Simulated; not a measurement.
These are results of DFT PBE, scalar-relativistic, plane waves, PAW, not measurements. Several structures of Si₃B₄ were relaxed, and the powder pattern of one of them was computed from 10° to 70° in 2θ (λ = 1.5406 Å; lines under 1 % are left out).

Cu Kα1 powder pattern (kinematic, no thermal factors).
2θ (°) (relative intensity): 18.30 (100), 26.00 (9), 31.98 (78), 37.10 (31), 41.67 (8), 45.86 (16), 53.47 (30), 57.00 (8), 60.40 (10), 63.68 (39), 66.87 (10), 69.99 (5)

Question: Which structure gives it?
1. Space group Pm-3m (No. 221), cubic, a = 4.143 Å. Si is surrounded by 4 B at 2.07 Å; around B on a site of symmetry 4/mmm lie 2 B at 2.07 Å and 4 Si at 2.07 Å; B on a site of symmetry m-3m is surrounded by 6 B at 2.07 Å.
2. Space group P-43m (No. 215), cubic, a = 4.843 Å. Around Si lie 4 B at 1.98 Å; B is surrounded by 3 Si at 1.98 Å and 3 B at 2.11 Å.
3. Space group P6/mmm (No. 191), hexagonal, a = 5.299 Å, c = 3.088 Å. Si has 4 B at 2.17 Å; around B on a site of symmetry 6mm lie 2 B at 1.52–1.57 Å; around B on a site of symmetry -6m2 lie 6 Si at 2.17 Å.

Answer: 2. Its strongest line, at 2θ = 18.30°, has d = λ/(2 sin θ) = 4.843 Å and is the (1 0 0) reflection of the conventional P-43m cell with a = 4.843 Å. The others have their strongest lines at 43.7° (1); 39.2° (3).

The cells needn't be stable.
